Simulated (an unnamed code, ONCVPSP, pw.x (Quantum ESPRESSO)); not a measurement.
From atom to crystal: ONCV potential for Si (Z = 14)

- Element: silicon (Si)
- Generator: ONCVPSP 4.0.1.1 (patched build)
- Type: optimised norm-conserving Vanderbilt (ONCV)
- Functional: LDA (Perdew-Wang 92)
- Relativity: scalar-relativistic
- Frozen core: [Ne]
- Valence charge: 4
- Reference configuration: 3s2 3p2
- Partial waves: 3s: rc 1.65 bohr, ncon 4, nbas 8, qcut 3.1 1/bohr, 1 projector; 3p: rc 1.55 bohr, ncon 3, nbas 6, qcut 5 1/bohr, 2 projectors, debl 2.3 Ha
- Local potential: polynomial inside 1.55 bohr (lpopt 5, dvloc0 2 Ha)
- Core correction: polynomial model core, fcfact 0.55

Atomic tests: cutoffs needed: 25 Ha and 58 Ha (the cutoffs (Ha) at which the residual kinetic energy of the hardest occupied pseudo-wave falls to 1 and 0.1 mHa per electron); ghost test: no bound ghost flagged; no localised positive-energy state flagged; largest excitation error: +64 meV (all-electron minus pseudo) for 3s1 3p0, out of 4 test configurations.

Crystal test: fcc Si in pw.x 7.5, no spin, 15³ k-points, Fermi–Dirac smearing 0.01 Ry, cutoffs 135/540 Ry. The reference is all-electron LAPW (unnamed code) with the same functional, mesh and smearing; V0 and B0 come from Birch–Murnaghan fits to the pressures at five volumes. Errors are pseudo minus all-electron; Δ is the rms difference of the E(V) curves that follow from these fits, minima aligned, over ±6 % about the mean V0. Mesh and smearing are coarse, so the numbers serve the comparison and aren't converged zero-temperature values; the lattice is a test structure that the element need not adopt.

| V (Å³/atom) | P all-electron (GPa) | P pseudo (GPa) |
| --- | --- | --- |
| 13.158 | 5.68 | 18.84 |
| 13.504 | 2.89 | 14.93 |
| 13.850 | 0.45 | 11.46 |
| 14.196 | -1.71 | 8.39 |
| 14.543 | -3.61 | 5.65 |

All-electron: a0 = 3.818 Å (V0 = 13.92 Å³/atom), B0 = 90.0 GPa.

Pseudopotential: mean pressure error (GPa): +11.12. The pressure does not cross zero within the volumes sampled, so no fit is given. This is a poor potential for the solid.

Task: At the middle volume, how do free energy and pressure move when the wave cutoff is lowered (ecutrho kept at four times it)?

Result:

| cutoff (Ry) | shift of F (meV/atom) | shift of P (GPa) |
| --- | --- | --- |
| 61 | +35.0 | -0.51 |
| 81 | +26.7 | -0.05 |
| 108 | +10.3 | -0.50 |

The run at the middle volume (120 k-points, 6 iterations) took about 47 s on one core of a shared host (Neoverse-N1, 64 threads, 124 GiB, load 44).
